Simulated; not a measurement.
# CaIn2P2: from the start to rest, part 2 of 2

Wanted: the geometry at rest of CaIn2P2 (a borrowed structure type, volume estimated), relaxing cell and atoms at 5 GPa, and its electronic structure there.

DFT, PBE, no spin polarisation, plane waves, PAW. Relaxing cell and atoms at 5 GPa. Earlier steps stand in the parts before.

## 3. More of the same log: semilocal partner

Output, continued:

```text
relax step   3: F+E_penalty+E_count = -29053.70377225 eV  Δ(F+E_penalty+E_count) = -5.273e-1 eV  max|allowed force component| = 7.552e-2 eV/Å  Δτ_max = 0.0676 Å  P = +4.784 GPa  Ω = 234.487 Å³  energy of the carried Pulay correction = +2.656e-3 eV  (6 SCF iters, dr2 threshold 1.00e-6 eV, accepted)
Crystal: 10 atoms, lattice volume = 233.919 Å³
iter 1 solved again at ethr=1.07e-6 eV; its pass at ethr=3.10e-3 eV (dr2=9.88e-4 eV) is discarded
SCF iter   1: F=—  HF=-29053.687684 eV  |F-HF|=—  |Δ(HF+E_count)|=         —  Δρ=3.67e-4  dr2=9.93e-4  ethr=1.07e-6  ⟨swp⟩=2.6  Hψ=4125  notcnv=0
preconditioner: auto → Resta (q_TF=auto, 2.335 Å⁻¹)  ε∞=3.6  [insulator: Δε(μ)=0.637 eV  Ē_g=14.154 eV  σ=0.025 eV  W_gap=1.00  n_scr=54 (ndim 8)  ℏωp=22.8 eV  f_vac=0.004  D(μ)=0.00/eV (n_scr^D=0)  ε∞_Penn≈3.6]
SCF iter   2: F=—  HF=-29053.687515 eV  |F-HF|=—  |Δ(HF+E_count)|=   1.69e-4  Δρ=1.56e-4  dr2=4.40e-5  ethr=1.07e-6  ⟨swp⟩=2.0  Hψ=936  notcnv=0
SCF iter   3: F=—  HF=-29053.687555 eV  |F-HF|=—  |Δ(HF+E_count)|=   4.02e-5  Δρ=7.80e-5  dr2=1.12e-5  ethr=4.78e-8  ⟨swp⟩=2.0  Hψ=955  notcnv=0
SCF iter   4: F=—  HF=-29053.687555 eV  |F-HF|=—  |Δ(HF+E_count)|=   6.44e-7  Δρ=1.35e-5  dr2=8.91e-7  ethr=1.21e-8  ⟨swp⟩=2.9  Hψ=1380  notcnv=0
iter 5 did not close the SCF: its close was put off for the readings that it lacked (scf_convergence_deferred on its scf_iter line)
SCF iter   5: F=-29053.687555 eV  HF=-29053.687555 eV  |F-HF|=1.83e-8  |Δ(HF+E_count)|=   8.84e-8  Δρ=4.10e-6  dr2=5.25e-8  ethr=9.69e-10  ⟨swp⟩=2.0  Hψ=1366  notcnv=0
SCF iter   6: F=-29053.687555 eV  HF=-29053.687555 eV  |F-HF|=8.01e-9  |Δ(HF+E_count)|=   3.21e-8  Δρ=1.66e-6  dr2=1.15e-8  ethr=5.71e-11  ⟨swp⟩=9.8  Hψ=5286  notcnv=0
SCF 4 converged in 6 iterations: F = -29053.687555 eV  dr2 = 1.15e-8
relax step   4: F+E_penalty+E_count = -29053.68755469 eV  Δ(F+E_penalty+E_count) = +1.622e-2 eV  max|allowed force component| = 7.155e-3 eV/Å  Δτ_max = 0.0052 Å  P = +4.966 GPa  Ω = 233.919 Å³  energy of the carried Pulay correction = +2.769e-3 eV  (6 SCF iters, dr2 threshold 3.56e-7 eV, accepted)
Basis set: ecut = 420 eV, 4653 PW (Γ), exchange–correlation on 54×54×240 points (8 copies of the dense FFT grid, shifted against one another)
Initial wavefunctions: pseudopotential atomic-orbital guess (no wavefunctions were taken with the density)
iter 1 solved again at ethr=2.64e-6 eV; its pass at ethr=3.10e-3 eV (dr2=2.43e-3 eV) is discarded
SCF iter   1: F=—  HF=-29053.684894 eV  |F-HF|=—  |Δ(HF+E_count)|=         —  Δρ=8.58e-5  dr2=2.95e-6  ethr=2.64e-6  ⟨swp⟩=3.5  Hψ=6308  notcnv=0
eigensolver tolerance schedule: the retry pair's looser diagonalisation over-reported the residual by 822.23 of it (diagonalisation noise at 2.34 of the residual, at the tolerance the schedule requests for it); recorded, not acted on — ethr = c·dr2/N_el stays at c = 1.0e-1
preconditioner: auto → Resta (q_TF=auto, 2.335 Å⁻¹)  ε∞=3.6  [insulator: Δε(μ)=0.637 eV  Ē_g=14.157 eV  σ=0.025 eV  W_gap=1.00  n_scr=54 (ndim 8)  ℏωp=22.8 eV  f_vac=0.004  D(μ)=0.00/eV (n_scr^D=0)  ε∞_Penn≈3.6]
SCF iter   2: F=—  HF=-29053.684947 eV  |F-HF|=—  |Δ(HF+E_count)|=   5.23e-5  Δρ=4.12e-5  dr2=6.58e-7  ethr=3.21e-9  ⟨swp⟩=2.4  Hψ=1372  notcnv=0
SCF iter   3: F=—  HF=-29053.684947 eV  |F-HF|=—  |Δ(HF+E_count)|=   8.03e-7  Δρ=8.60e-6  dr2=4.37e-8  ethr=7.16e-10  ⟨swp⟩=2.2  Hψ=1299  notcnv=0
SCF iter   4: F=—  HF=-29053.684947 eV  |F-HF|=—  |Δ(HF+E_count)|=   3.58e-8  Δρ=5.47e-7  dr2=3.12e-9  ethr=4.74e-11  ⟨swp⟩=3.0  Hψ=1470  notcnv=0
iter 5 did not close the SCF: its close was put off for the readings that it lacked (scf_convergence_deferred on its scf_iter line)
SCF iter   5: F=-29053.684947 eV  HF=-29053.684947 eV  |F-HF|=3.64e-11  |Δ(HF+E_count)|=  4.84e-10  Δρ=1.91e-7  dr2=8.05e-11  ethr=3.39e-12  ⟨swp⟩=2.0  Hψ=929  notcnv=0
SCF iter   6: F=-29053.684947 eV  HF=-29053.684947 eV  |F-HF|=7.28e-12  |Δ(HF+E_count)|=  5.09e-11  Δρ=4.67e-8  dr2=6.78e-12  ethr=1.00e-12  ⟨swp⟩=7.5  Hψ=4283  notcnv=0
SCF 5 converged in 6 iterations: F = -29053.684947 eV  dr2 = 6.78e-12
relax step   5: F+E_penalty+E_count = -29053.68494745 eV  Δ(F+E_penalty+E_count) = +2.607e-3 eV  max|allowed force component| = 7.262e-3 eV/Å  Δτ_max = 0.0000 Å  P = +4.963 GPa  Ω = 233.919 Å³  stress off target by 3.74e-2 GPa  SCF on the basis re-selected at this cell (its energy is not comparable with the rows above)  (6 SCF iters)
basis re-selected at this cell: Δ(F+E_penalty+E_count) = +2.607e-3 eV, ΔP = -0.003 GPa vs the last step (what re-selecting the basis moved, of the pressure what is left beyond the Pulay correction that the steps carried, after the strain that the cell walked since its last selection, with what the two solves' SCF thresholds leave and, on support functions, any second-order correction that the steps lacked; it is no measure of the basis error at this ecutwfc). The dense FFT grid was sized anew with the basis: this SCF ran on 27×27×120 points, the steps before it on 30×30×120, so part of this shift can come from that change (see relax.cell in the input reference). This SCF's stress stands 3.74e-2 GPa from its target on what of the cell is left free (relax.cell.stress_tol is 5.00e-2 GPa) and its largest allowed force component is 7.26e-3 eV/Å (relax.f_tol is 1.00e-2 eV/Å): within both
SCF converged after 6 iterations
Free energy (F): -29053.684947 eV
Harris-Foulkes:  -29053.684947 eV  (|F-HF|=7.28e-12)
Internal energy: -29053.684947 eV  (E = F + TS)
E sigma→0 (E₀):  -29053.684947 eV
Entropy (-TS):   -0.000000 eV (-0.000 meV/atom)
Fermi energy:    9.335595 eV
--- Per-component energies (eV) ---
  E_band       = -379.750527
  E_kinetic    = 1818.637420
  E_local      = -6629.807955  (includes V_loc(G=0)·N_el)
  E_nonlocal   = 1732.412828
  E_hartree    = 2531.539102
  E_xc         = -1387.190215
  E_vxc        = -990.145423  (∫ρ·V_xc dr)
  E_paw        = -20614.742357  (= ΣΔE_a)
  E_vpaw       = -1373.925677  (= ΣTr[D̂ρ^β])
  E_aug_tail   = 0.000101  (compensation charges beyond the density's cutoff)
  E_ewald      = -6504.533871
  E_smearing   = -0.000000  (= −TS)
  E_closure    = 0.000000  (closes the sum)
  Σ components = -29053.684947   (vs F -29053.684947, Δ=0.00e0)
--- Forces (eV/Å), atoms counted from 1 ---
  atom   1  In     0.00000000     0.00000000     0.00726155
  atom   2  In     0.00000000    -0.00000000     0.00726155
  atom   3  In     0.00000000     0.00000000    -0.00726155
  atom   4  In     0.00000000    -0.00000000    -0.00726155
  atom   5  P     -0.00000000     0.00000000    -0.00083170
  atom   6  P     -0.00000000    -0.00000000    -0.00083170
  atom   7  P     -0.00000000     0.00000000     0.00083170
  atom   8  P     -0.00000000    -0.00000000     0.00083170
  atom   9  Ca    -0.00000000     0.00000000    -0.00000000
  atom  10  Ca     0.00000000     0.00000000     0.00000000
  max |Σ_I F_I| component: 1.11e-16 eV/Å
--- Stress (GPa, compression-positive) ---
        4.962603       0.000000      -0.000000
        0.000000       4.962603      -0.000000
       -0.000000      -0.000000       4.964984
  P = ⅓ Tr σ = 4.9634 GPa (49.634 kbar)
--- Band table (eV; the first three rows and the last of 14) ---
  k-point 0: bands = ["-32.0119", "-32.0119", "-13.1466", "-13.1466", "-13.0048", "-13.0048", "-13.0048", "-13.0048", "-6.2345", "-6.2342", "-6.0197", "-6.0197", "-6.0193", "-6.0193", "-5.9146", "-5.9146", "-5.9144", "-5.9144", "-5.9143", "-5.9143", "-5.9139", "-5.9139", "-5.7191", "-5.7191", "-5.7185", "-5.7185", "-5.6491", "-5.6489", "-2.9992", "-2.7828", "-2.6313", "-2.3499", "2.4705", "3.1437", "4.3354", "5.8914", "7.0724", "7.3188", "7.3188", "7.3837", "7.3837", "8.0059", "8.0059", "8.1157", "8.1157", "9.0311", "9.9395", "10.6772", "10.7393", "10.7664", "11.2500", "11.2500", "11.3282", "11.5246", "11.5246", "12.3281"]
  k-point 1: bands = ["-32.0119", "-32.0119", "-13.1466", "-13.1466", "-13.0047", "-13.0047", "-13.0047", "-13.0047", "-6.2343", "-6.2343", "-6.0195", "-6.0195", "-6.0195", "-6.0195", "-5.9145", "-5.9145", "-5.9145", "-5.9145", "-5.9141", "-5.9141", "-5.9141", "-5.9141", "-5.7188", "-5.7188", "-5.7188", "-5.7188", "-5.6490", "-5.6490", "-2.9249", "-2.9249", "-2.4572", "-2.4572", "2.7355", "2.7355", "5.0439", "5.0439", "7.3490", "7.3490", "7.3490", "7.3490", "8.0314", "8.0314", "8.0626", "8.0626", "8.0626", "8.0626", "10.5142", "10.5142", "10.7393", "10.7393", "11.3730", "11.3730", "11.3730", "11.3730", "11.8092", "11.8092"]
  k-point 2: bands = ["-32.0097", "-32.0097", "-13.1385", "-13.1384", "-13.0374", "-13.0374", "-13.0118", "-13.0118", "-6.2247", "-6.2246", "-6.0566", "-6.0544", "-6.0177", "-6.0175", "-5.9446", "-5.9441", "-5.9216", "-5.9213", "-5.8962", "-5.8959", "-5.8939", "-5.8936", "-5.7411", "-5.7393", "-5.7208", "-5.7202", "-5.6180", "-5.6179", "-2.6749", "-2.4642", "-2.3613", "-2.0984", "2.7259", "3.1897", "4.5807", "5.1802", "6.1602", "6.2886", "6.3394", "7.0778", "7.1069", "7.1851", "7.4817", "7.4821", "7.6363", "8.5326", "10.4472", "10.6555", "10.8421", "11.1128", "11.1710", "11.7349", "11.9691", "12.0121", "12.1439", "12.2026"]
  k-point 13: bands = ["-32.0019", "-32.0019", "-13.1099", "-13.1099", "-13.0929", "-13.0929", "-13.0929", "-13.0929", "-6.1829", "-6.1829", "-6.1513", "-6.1513", "-6.0454", "-6.0454", "-6.0195", "-6.0195", "-5.9078", "-5.9078", "-5.8661", "-5.8661", "-5.8487", "-5.8487", "-5.7570", "-5.7570", "-5.7427", "-5.7427", "-5.5438", "-5.5438", "-0.8840", "-0.8840", "-0.7932", "-0.7932", "2.2754", "2.2754", "3.0397", "3.0397", "4.5435", "4.5435", "5.1427", "5.1427", "6.0993", "6.0993", "6.3354", "6.3354", "6.8421", "6.8421", "10.3413", "10.3413", "10.3762", "10.3762", "11.8459", "11.8459", "12.4011", "12.4011", "12.4418", "12.4418"]
--- Relaxed structure (4 steps of the walk, 4 accepted, 1 SCFs on fresh bases) ---
  F+E_penalty+E_count = -29053.68494745 eV   max|allowed force component| = 7.262e-3 eV/Å   (the final SCF, on the basis selected at the relaxed cell)
  cell:  # Å, volume = 233.9186 Å³
    - [3.9742403318342676, 0.0, 0.0]
    - [-1.9871201659171338, 3.4417930881131733, 0.0]
    - [0.0, 0.0, 17.101171045974116]
  atoms:
    - { symbol: In, position: [0.33333333333333337, 0.6666666666666667, 0.1698854892467378] }
    - { symbol: In, position: [0.6666666666666665, 0.33333333333333337, 0.6698854892467377] }
    - { symbol: In, position: [0.33333333333333337, 0.6666666666666667, 0.3301145107532622] }
    - { symbol: In, position: [0.6666666666666665, 0.33333333333333337, 0.8301145107532624] }
    - { symbol: P, position: [0.33333333333333337, 0.6666666666666667, 0.6006050364902614] }
    - { symbol: P, position: [0.6666666666666665, 0.33333333333333337, 0.10060503649026147] }
    - { symbol: P, position: [0.33333333333333337, 0.6666666666666667, 0.8993949635097386] }
    - { symbol: P, position: [0.6666666666666665, 0.33333333333333337, 0.3993949635097386] }
    - { symbol: Ca, position: [7.639651739057498e-35, -7.698132388542674e-34, 7.99196794814481e-20] }
    - { symbol: Ca, position: [-1.4460632498485906e-33, -1.4958456300011822e-34, 0.5] }
--- Löwdin populations: 10 sites ---
  site symbol       q [e]
     0     In     12.8787
     1     In     12.8787
     2     In     12.8787
     3     In     12.8787
     4      P      5.7561
     5      P      5.7561
     6      P      5.7561
     7      P      5.7561
     8     Ca      8.3603
     9     Ca      8.3603
  spilling = 0.008045 (of n_electrons = 92.000000)
--- Bader charges: 10 sites ---
  site symbol  charge [e]  shift [e]
     0     In      0.6043     0.0020
     1     In      0.6043     0.0020
     2     In      0.6043     0.0020
     3     In      0.6043     0.0020
     4      P     -1.2926     0.0019
     5      P     -1.2925     0.0019
     6      P     -1.2926     0.0019
     7      P     -1.2925     0.0019
     8     Ca      1.3764     0.0003
     9     Ca      1.3764     0.0003
  estimated error of the sums over rays = 5.4e-4 e
```

Run time: 73 s. Hardware: 2 threads of Arm Neoverse V1, shared host; peak memory 0.65 GiB.

The steps of the relaxation:

```
step  energy from step 1 (eV/cell)  largest force component (eV/Å)  pressure (GPa)  volume (Å³)
   1                        0.0000                          0.5525            1.09       248.33
   2                        0.7139                          0.6959            8.58       224.05
   3                        0.1867                          0.0755            4.78       234.49
   4                        0.2029                          0.0072            4.97       233.92
   5                        0.2055                          0.0073            4.96       233.92
```

Step 1 is the start. Step 5 repeats the geometry before on a plane-wave basis chosen anew for that cell, so the energy can jump there without any move; the table keeps such jumps.

| input's cell | before | after | change |
| --- | --- | --- | --- |
| a (Å) | 4.064 | 3.974 | -2.2 % |
| b (Å) | 4.064 | 3.974 | -2.2 % |
| c (Å) | 17.365 | 17.101 | -1.5 % |
| volume (Å³/atom) | 24.83 | 23.39 | -5.8 % |

The largest move, 0.05 Å, apart from the change of the cell, is shared by several atoms, P5 among them.

At a target of 5 GPa the walk lowers the enthalpy E + PV, so the energy alone may rise.

## 4. States by energy

Counts of states in windows (eV from the Fermi level; tetrahedra), total and projected:

```
from    to  total  In s  In p   P p
-4.5  -4.0   2.93  0.17  0.87  1.61
-4.0  -3.5   1.94  0.06  0.51  1.21
-3.5  -3.0   4.06  0.10  0.93  2.73
-3.0  -2.5   4.80  0.10  0.88  3.52
-2.5  -2.0   3.52  0.15  0.79  2.35
-2.0  -1.5   2.03  0.11  0.47  1.30
-1.5  -1.0   0.78  0.04  0.15  0.53
-1.0  -0.5   0.15  0.01  0.03  0.10
-0.5   0.0   0.00  0.00  0.00  0.00
 0.0   0.5   0.01  0.01  0.00  0.00
 0.5   1.0   1.92  0.47  0.40  0.29
 1.0   1.5   5.08  1.12  1.24  1.00
 1.5   2.0   3.04  0.36  0.67  0.50
```

On the mesh the valence top lies at -0.30 eV and the conduction bottom at 0.33 eV on this scale. The bands computed are complete only to about 2.5 eV above the Fermi level.

## 5. Charges

Gathered by element (positive charge: electrons given up): Löwdin charges also hold the electrons that the projection spills.

```
element  atoms  Bader charge (e)  Bader volume (Å³)  Löwdin charge (e)
     In      4             +0.60               24.0              +0.12
      P      4             -1.29               27.8              -0.76
     Ca      2             +1.38               13.4              +1.64
```

The Löwdin projection spills 0.8 % of the electrons and depends on the orbitals chosen; where it disagrees with Bader's partition, neither is an observable.

## 6. Maps of the fields

Maps in the plane spanned by a and b at height 0.170 along c (axes of the input's cell), one cell: a runs left to right (12 points from zero), b bottom to top (12 points), 120° apart. Near the nuclei they are pseudo-fields.

Valence density. Ten steps from '0' (0.03 e/Å³) to '9' (13.00 e/Å³), finer at the low end (step k begins (100^(k/10) - 1)/99 of the way up):
```
000234432000
002467642000
124799742100
136999631111
247997421111
246764221112
234432222222
122211122211
100111122111
000011121110
000011221100
000112221100
```

ELF. Values, 12 rows by 12 columns:
```
0.05 0.10 0.19 0.21 0.24 0.25 0.25 0.24 0.21 0.19 0.10 0.05
0.11 0.19 0.22 0.28 0.18 0.11 0.18 0.28 0.22 0.19 0.11 0.09
0.21 0.21 0.28 0.11 0.01 0.01 0.11 0.28 0.21 0.21 0.18 0.18
0.24 0.24 0.18 0.01 0.00 0.01 0.18 0.24 0.24 0.31 0.34 0.31
0.22 0.25 0.11 0.01 0.01 0.11 0.25 0.22 0.40 0.49 0.49 0.40
0.22 0.25 0.18 0.11 0.18 0.25 0.22 0.44 0.59 0.62 0.59 0.44
0.22 0.24 0.28 0.28 0.24 0.22 0.44 0.62 0.66 0.66 0.62 0.44
0.24 0.21 0.22 0.21 0.24 0.40 0.59 0.66 0.67 0.66 0.59 0.40
0.21 0.19 0.19 0.21 0.31 0.49 0.62 0.66 0.66 0.62 0.49 0.31
0.11 0.10 0.11 0.18 0.34 0.49 0.59 0.62 0.59 0.49 0.34 0.18
0.05 0.05 0.09 0.18 0.31 0.40 0.44 0.44 0.40 0.31 0.18 0.09
0.03 0.05 0.11 0.21 0.24 0.22 0.22 0.22 0.24 0.21 0.11 0.05
```

Atoms within 0.2 Å of the plane, in fractions of a and b: In at (0.33, 0.67).

Scans along the contacts give these minima of the density:

```
contact  length (Å)  minimum at (fraction)  density (e/Å³)   ELF
 In1–P6       2.582             none clear               –     –
In1–In3       2.740                   0.50           0.360  0.53
P5–Ca10       2.868                   0.55           0.175  0.12
```

## 7. Summary of results

The summary covers parts 1 to 2.

```
                            quantity                                                                        value
                               moves                                                                            3
                        largest move                                                                   0.05 Å (P)
space group (0.01 Å), before / after                                                          P6_3/mmc / P6_3/mmc
                                cell  a = 3.974 Å, b = 3.974 Å, c = 17.101 Å, α = 90.00°, β = 90.00°, γ = 120.00°
                              volume                                                       23.39 Å³/atom (-5.8 %)
                 pressure at the end                                                                     4.96 GPa
                          gap (mesh)                                                            0.64 eV, indirect
                    least direct gap                                                                      0.91 eV
                       Bader charges                                                In +0.60, P -1.29, Ca +1.38 e
```

**Reading.** The volume shrank by 5.8 %, and the largest move of an atom is 0.05 Å apart from the change of the cell. With 24 symmetry operations imposed, the end may be a saddle point towards distortions that break them. There is a gap of 0.64 eV, with the least direct gap at 0.91 eV. A semilocal functional usually gives too small a gap. At the density minimum between P and Ca (2.87 Å) the ELF is 0.12 and the density 0.17 e/Å³, a closed-shell (ionic or weak) contact. Ca loses most charge (+1.38 e on average) and P gains most (-1.29 e).
